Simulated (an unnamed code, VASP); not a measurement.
## Co: VASP beside the unnamed code

```
CELL_PARAMETERS angstrom
0.00000 2.42053 2.42053
2.42053 0.00000 2.42053
2.42053 2.42053 0.00000
ATOMIC_POSITIONS crystal
Co 0.50000 0.50000 0.50000
Co 0.75000 0.75000 0.75000
```

Alike in both runs: functional PBEsol; k mesh 6 × 6 × 6; occupations gaussian, width 0.1 eV; no spin polarisation.

The unnamed code relaxed the structure, and its values are those at the end. VASP's run is a single point on that final structure, the one shown.

|  | VASP | unnamed code |
| --- | --- | --- |
| version | VASP 6.6.1 | unnamed code |
| potentials or method | VASP PAW PBE potentials, release 64 (Co) | scalar-relativistic, plane waves, PAW |
| plane-wave cutoff (eV) | 520 | 420 |
| valence electrons in the cell | 18 | 34 |

```tsv
	VASP	unnamed code	unnamed code less VASP
gap on the k mesh at the Fermi level (eV)	none	none	-
pressure (GPa)	-1.4	0.1	+1.54
```

A gap of «none» marks a metal or a gap that the smearing closes. With one functional, cell and mesh, what is left measures potentials, basis and numerics. The two sets of potentials don't hold the same shells in valence.

Caveats: the k mesh is coarse (spacing up to 0.37 Å⁻¹), so the values aren't converged; the PAW data sets were made with another functional, which shifts forces and pressure a little (VASP); the run has no spin polarisation. Spin polarisation is off, so any magnetic state and its effect on volume and gap are missing.
